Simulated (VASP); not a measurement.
A run of VASP 6.6.1 is set up as follows.

The input INCAR:

```
PREC = Accurate
ENCUT = 520
EDIFF = 1E-6
ISMEAR = 0
SIGMA = 0.05
LREAL = False
LASPH = True
NELM = 60
ALGO = Normal
ISIF = 2
LWAVE = False
LCHARG = True
GGA = PS
LELF = True
LVHAR = True
NBANDS = 22
```

The input KPOINTS:

```
regular mesh
0
Gamma
  10 10 10
```

POSCAR

```
LuN
1.0
    0.0000000000      2.5023074175      2.5023074175
    2.5023074175      0.0000000000      2.5023074175
    2.5023074175      2.5023074175      0.0000000000
Lu N
1 1
Direct
    0.0000000000      0.0000000000      0.0000000000
    0.2500000000      0.2500000000      0.2500000000
```

Potentials or basis: VASP PAW PBE potentials, release 64 (Lu, N).

The run is started by

```console
$ cat potpaw_PBE.64/Lu/POTCAR potpaw_PBE.64/N/POTCAR > POTCAR
$ mpirun -np 1 vasp_std > vasp.out
```

Task: Predict the pressure.

Result: 6.6 GPa.

Task: Predict the band gap on the k mesh.

Result: 2.15 eV, direct.

Caveat: the PAW data sets were made with another functional, which shifts forces and pressure a little; spin-orbit coupling is left out, which moves the levels of the heavy elements. A k mesh can miss the band edges.

The PBEsol single point behind this (2 atoms in its input) took 49 s of wall time on one MPI rank of AMD EPYC 7R43 (Zen 3). The host was shared with other jobs.
